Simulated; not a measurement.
An input:

```yaml
crystal:
  lattice:
    - [3.3802791256, 0.0, 0.0]
    - [-1.6901395628, 2.9274075946, 0.0]
    - [0.0, 0.0, 5.3466459461]
  atoms:
    - { symbol: Sc, position: [0.3333333333, 0.6666666667, 0.25], spin: 0.249 }
    - { symbol: Sc, position: [0.6666666667, 0.3333333333, 0.75], spin: 0.249 }
hamiltonian:
  xc: revpbe
  pseudopotentials:
    kind: paw
    paw:
      Sc: "pseudopotentials/Sc.paw"
basis:
  ecutwfc: 420
  fft_grid_basis: typed
kpoints:
  mp_grid: { grid: [18, 18, 10], shift: [0, 0, 0] }
magnetization:
  spin_polarized: true
scf:
  occupations: { method: fermi_dirac, width: 0.05 }
output:
  stress: true
```

Terminal output

```
Engine: dft, aarch64-unknown-linux-gnu
Pseudopotentials: kind: paw
Pseudopotential: Sc, paw, valence charge 11, recommended cutoff 420 eV (normal) 
Functional definition: revPBE
  parameter kappa = 1.245
  parameter beta = 0.06672455060314922
  exchange = pbe_x(kappa = kappa, mu = beta*pi^2/3)
  correlation = pbe_c(beta = beta)
Crystal: 2 atoms, lattice volume = 52.907 Å³
Basis set: ecut = 420 eV, 1085 PW (Γ)
Bands: 16, of which v1, the nominal top of the filled ones, is band 11 counted from 1 (10 counted from 0)
Symmetry: 24 space group operations
Space group: P63/mmc (ITA 194), of the structure as read, at distance tolerance 3.8e-5 Å
Magnetic group: BNS 194.263 (UNI 1493), of the structure as read, at distance tolerance 3.8e-5 Å
k-points: 222 of 3240
Non-local potential: Sc, projectors of the file, l = 0: 3, l = 1: 2, l = 2: 3, l = 3: 1
PAW form: soft (Blöchl's): semilocal exchange-correlation on the pseudo side does not see the compensation charge
PAW frozen core: Sc, regenerated for the run's functional, and the local potential with it (the file was generated under x = pbe(κ = 0.804, μ = 0.2195149727645171), c = pbe(β = 0.06672455060314922))
PAW one-centre angular grid: Sc, 590 points (default); XC on 64 Gauss nodes
Initial density: superposition of atomic densities (chi_scale 0.1, normalization cell)
Starting moments: Σ|m| = 0.498 μB on 2 of 2 sites
Initial wavefunctions: pseudopotential atomic-orbital guess
Functional: x = revpbe(κ = 1.245, μ = 0.2195149727645171), c = pbe(β = 0.06672455060314922)
iter 1 solved again at ethr=1.85e-3 eV; its pass at ethr=3.10e-3 eV (dr2=4.07e-1 eV) is discarded
SCF iter   1: F=—  HF=-4278.012225 eV  |F-HF|=—  |Δ(HF+E_count)|=         —  Δρ=1.79e-2 (↑1.79e-2 ↓6.84e-3)  dr2=4.07e-1  dr2_m=2.55e-2  M=0.191 μB ∫|m|=0.191 μB  β_m=0.30  ethr=1.85e-3  ⟨swp⟩=1.0  Hψ=38216  notcnv=0
Mixer restart at iter 1: flushing history
spin=Collinear: Kerker preconditioning applied to the charge; magnetization (m = ρ↑ − ρ↓) channel mixes plain (no charge-response kernel on spin).
SCF iter   2: F=—  HF=-4277.897063 eV  |F-HF|=—  |Δ(HF+E_count)|=   1.15e-1  Δρ=1.23e-2 (↑1.23e-2 ↓5.24e-3)  dr2=2.02e-1  dr2_m=1.26e-2  M=0.195 μB ∫|m|=0.195 μB  β_m=0.62  ethr=1.85e-3  ⟨swp⟩=2.0  Hψ=9046  notcnv=0
SCF iter   3: F=—  HF=-4277.828198 eV  |F-HF|=—  |Δ(HF+E_count)|=   6.89e-2  Δρ=1.98e-3 (↑1.98e-3 ↓1.86e-3)  dr2=5.85e-3  dr2_m=4.25e-5  M=0.207 μB ∫|m|=0.207 μB  β_m=0.81  ethr=9.17e-4  ⟨swp⟩=3.0  Hψ=13248  notcnv=0
SCF iter   4: F=—  HF=-4277.835262 eV  |F-HF|=—  |Δ(HF+E_count)|=   7.06e-3  Δρ=4.90e-4 (↑4.90e-4 ↓4.02e-4)  dr2=1.54e-4  dr2_m=5.53e-5  M=0.232 μB ∫|m|=0.232 μB  β_m=0.91  ethr=2.66e-5  ⟨swp⟩=2.9  Hψ=13501  notcnv=0
SCF iter   5: F=—  HF=-4277.835457 eV  |F-HF|=—  |Δ(HF+E_count)|=   1.95e-4  Δρ=3.28e-4 (↑3.28e-4 ↓3.02e-4)  dr2=7.97e-6  dr2_m=4.62e-5  M=0.259 μB ∫|m|=0.259 μB  β_m=0.95  ethr=6.99e-7  ⟨swp⟩=2.0  Hψ=8473  notcnv=0
SCF iter   6: F=—  HF=-4277.835732 eV  |F-HF|=—  |Δ(HF+E_count)|=   2.75e-4  Δρ=3.40e-4 (↑3.22e-4 ↓3.40e-4)  dr2=1.77e-6  dr2_m=5.26e-5  M=0.307 μB ∫|m|=0.307 μB  β_m=0.95  ethr=3.62e-8  ⟨swp⟩=2.1  Hψ=12363  notcnv=0
SCF iter   7: F=-4277.837573 eV  HF=-4277.837473 eV  |F-HF|=9.99e-5  |Δ(HF+E_count)|=   1.74e-3  Δρ=4.27e-4 (↑4.27e-4 ↓3.98e-4)  dr2=3.00e-5  dr2_m=7.57e-5  M=0.539 μB ∫|m|=0.539 μB  β_m=0.91  ethr=8.04e-9  ⟨swp⟩=4.0  Hψ=17813  notcnv=0
SCF iter   8: F=-4277.839014 eV  HF=-4277.839027 eV  |F-HF|=1.30e-5  |Δ(HF+E_count)|=   1.55e-3  Δρ=2.27e-4 (↑1.12e-4 ↓2.27e-4)  dr2=8.47e-5  dr2_m=3.06e-6  M=0.791 μB ∫|m|=0.791 μB  β_m=0.99  ethr=8.04e-9  ⟨swp⟩=4.0  Hψ=18620  notcnv=0
SCF iter   9: F=-4277.838360 eV  HF=-4277.838282 eV  |F-HF|=7.75e-5  |Δ(HF+E_count)|=   7.45e-4  Δρ=3.69e-4 (↑3.69e-4 ↓3.48e-4)  dr2=4.86e-6  dr2_m=6.11e-5  M=0.641 μB ∫|m|=0.641 μB  β_m=0.21  ethr=8.04e-9  ⟨swp⟩=3.7  Hψ=16129  notcnv=0  recentre
SCF iter  10: F=-4277.836924 eV  HF=-4277.836359 eV  |F-HF|=5.65e-4  |Δ(HF+E_count)|=   1.92e-3  Δρ=1.23e-3 (↑1.23e-3 ↓1.04e-3)  dr2=3.34e-4  dr2_m=5.84e-4  M=1.036 μB ∫|m|=1.036 μB  β_m=0.99  ethr=8.04e-9  ⟨swp⟩=4.0  Hψ=21139  notcnv=0  recentre
SCF iter  11: F=-4277.838881 eV  HF=-4277.838857 eV  |F-HF|=2.40e-5  |Δ(HF+E_count)|=   2.50e-3  Δρ=2.23e-4 (↑2.23e-4 ↓2.00e-4)  dr2=5.75e-6  dr2_m=2.07e-5  M=0.735 μB ∫|m|=0.735 μB  β_m=0.99  ethr=8.04e-9  ⟨swp⟩=4.0  Hψ=21136  notcnv=0  recentre
SCF iter  12: F=-4277.839041 eV  HF=-4277.839041 eV  |F-HF|=2.50e-7  |Δ(HF+E_count)|=   1.84e-4  Δρ=2.67e-5 (↑2.67e-5 ↓2.08e-5)  dr2=1.69e-7  dr2_m=2.37e-7  M=0.806 μB ∫|m|=0.806 μB  β_m=0.99  ethr=8.04e-9  ⟨swp⟩=3.0  Hψ=14101  notcnv=0
SCF iter  13: F=-4277.839042 eV  HF=-4277.839042 eV  |F-HF|=3.71e-8  |Δ(HF+E_count)|=   1.38e-6  Δρ=8.58e-6 (↑8.58e-6 ↓7.05e-6)  dr2=9.59e-9  dr2_m=2.72e-8  M=0.815 μB ∫|m|=0.815 μB  β_m=0.99  ethr=7.69e-10  ⟨swp⟩=3.0  Hψ=13337  notcnv=0
SCF iter  14: F=-4277.839042 eV  HF=-4277.839042 eV  |F-HF|=1.64e-8  |Δ(HF+E_count)|=   1.22e-7  Δρ=5.40e-6 (↑5.40e-6 ↓5.20e-6)  dr2=3.39e-9  dr2_m=1.30e-8  M=0.814 μB ∫|m|=0.814 μB  β_m=0.96  ethr=4.36e-11  ⟨swp⟩=2.0  Hψ=11812  notcnv=0
SCF iter  15: F=-4277.839042 eV  HF=-4277.839042 eV  |F-HF|=2.32e-9  |Δ(HF+E_count)|=   8.79e-8  Δρ=2.20e-6 (↑2.20e-6 ↓1.96e-6)  dr2=6.23e-10  dr2_m=2.00e-9  M=0.813 μB ∫|m|=0.813 μB  β_m=0.98  ethr=1.54e-11  ⟨swp⟩=2.6  Hψ=12894  notcnv=0
SCF iter  16: F=-4277.839042 eV  HF=-4277.839042 eV  |F-HF|=2.18e-11  |Δ(HF+E_count)|=   1.47e-8  Δρ=2.00e-7 (↑2.00e-7 ↓1.77e-7)  dr2=5.27e-12  dr2_m=1.64e-11  M=0.812 μB ∫|m|=0.812 μB  β_m=0.99  ethr=2.83e-12  ⟨swp⟩=3.0  Hψ=13401  notcnv=0
SCF iter  17: F=-4277.839042 eV  HF=-4277.839042 eV  |F-HF|=0.00e0  |Δ(HF+E_count)|=  1.18e-10  Δρ=2.01e-8 (↑2.01e-8 ↓1.75e-8)  dr2=4.34e-14  dr2_m=1.65e-13  M=0.812 μB ∫|m|=0.812 μB  ethr=1.00e-12  ⟨swp⟩=1.0  Hψ=17541  notcnv=0
SCF 1 converged in 17 iterations: F = -4277.839042 eV  dr2 = 4.34e-14
at 2 of the mixer's solves, the last at iteration 7, it left a direction of its history that read negative out of its fit and stepped the other way along it
SCF converged after 17 iterations
Magnetization: 0.8122 μB (11.4061 up, 10.5939 down)
Absolute magnetization: 0.8123 μB (∫|ρ↑−ρ↓|)
Spin contamination: 0.0055 ħ² per cell (⟨S²⟩ above its minimum at these occupations)
Per-site moments (μB) at R_I (Å): [(0.2614158156284133, 1.3653325056382537), (0.26141581562841315, 1.3653325056382537)]
Free energy (F): -4277.839042 eV
Harris-Foulkes:  -4277.839042 eV  (|F-HF|=0.00e0)
Internal energy: -4277.809242 eV  (E = F + TS)
E sigma→0 (E₀):  -4277.824142 eV
Entropy (-TS):   -0.029800 eV (-14.900 meV/atom)
Fermi energy:    8.571015 eV
--- Per-component energies (eV) ---
  E_band       = -356.996649
  E_kinetic    = 518.497093
  E_local      = -1742.911877  (includes V_loc(G=0)·N_el)
  E_nonlocal   = 164.221160
  E_hartree    = 595.261350
  E_xc         = -207.862038
  E_vxc        = -256.553423  (∫ρ·V_xc dr)
  E_paw        = -1916.322118  (= ΣΔE_a)
  E_vpaw       = -230.772325  (= ΣTr[D̂ρ^β])
  E_aug_tail   = 0.000020  (compensation charges beyond the density's cutoff)
  E_ewald      = -1688.617131
  E_core_change = -0.075702  (= ΣΔE_core)
  E_smearing   = -0.029800  (= −TS)
  E_closure    = 0.000000  (closes the sum)
  Σ components = -4277.839042   (vs F -4277.839042, Δ=0.00e0)
--- Stress (GPa, compression-positive) ---
       -1.927401      -0.000000       0.000000
       -0.000000      -1.927401      -0.000000
        0.000000      -0.000000      -1.848881
  P = ⅓ Tr σ = -1.9012 GPa (-19.012 kbar)
```

The revPBE equation of state behind this (2 atoms in its input) needed 10 s on 4 threads (processor not recorded). The program was a development build.
